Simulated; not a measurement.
# CaF2 (Fm-3m): equation of state with a fit from a Python script

Computed with an electronic-structure code through its Python package. Level of theory: DFT PBE, plane waves, norm-conserving potentials.

### 1 Starting point

It takes space group Fm-3m (No. 225, cubic). Conventional cell: a = 5.462 Å, b = 5.462 Å, c = 5.462 Å, α = 90.00°, β = 90.00°, γ = 90.00°. Ca (site symmetry m-3m) has 8 F at 2.37 Å as nearest neighbours. F (site symmetry -43m) is surrounded by 4 Ca at 2.37 Å.

The script holds or builds the structure itself.

### 2 The script

Input file eos.py:

```python
import dft as az
from ase.eos import EquationOfState
from ase.units import GPa
import numpy as np

VECTORS = np.array([
    [0.0, 2.731, 2.731],
    [2.731, 0.0, 2.731],
    [2.731, 2.731, 0.0],
])
SITES = [
    ("Ca", (0.0, 0.0, 0.0)),
    ("F", (0.25, 0.25, 0.25)),
    ("F", (0.75, 0.75, 0.75)),
]


def crystal_on(cell):
    crystal = az.Crystal(lattice=az.Lattice.of(cell))
    for symbol, position in SITES:
        crystal = crystal.atom(symbol, position)
    return crystal

volumes, energies, pressures = [], [], []
for scale in np.linspace(0.9, 1.1, 9):
    cell = VECTORS * scale ** (1 / 3)
    calculation = (
        crystal_on(cell).calculation()
        .functional("pbe")
        .pseudopotentials("nc")
        .accuracy("medium")
        .occupations("Fixed")
        .scf(lower_state_search="standard")
        .kpoints(5, 5, 5)
        .stress()
    )
    data = calculation.run().report
    volumes.append(abs(np.linalg.det(cell)) / len(SITES))
    energies.append(data["free_energy_ev"] / len(SITES))
    pressures.append(np.trace(data["stress_gpa"]) / 3)
    print(f"V = {volumes[-1]:8.4f} A^3/atom  F = {energies[-1]:.5f} eV/atom  P = {pressures[-1]:8.3f} GPa")

eos = EquationOfState(volumes, energies, eos="birchmurnaghan")
v0, e0, bulk = eos.fit()
print(f"V0 = {v0:.4f} A^3/atom, E0 = {e0:.5f} eV/atom, B = {bulk / GPa:.1f} GPa")
eos.plot("eos.png")
```

### 3 The run

Command:

```sh
python eos.py
```

**Question.** How long does this script take on 1 thread of Intel Xeon 6975P-C (Granite Rapids), shared host, and how much memory does it need?

About 16 s, with a peak of 0.43 GiB.
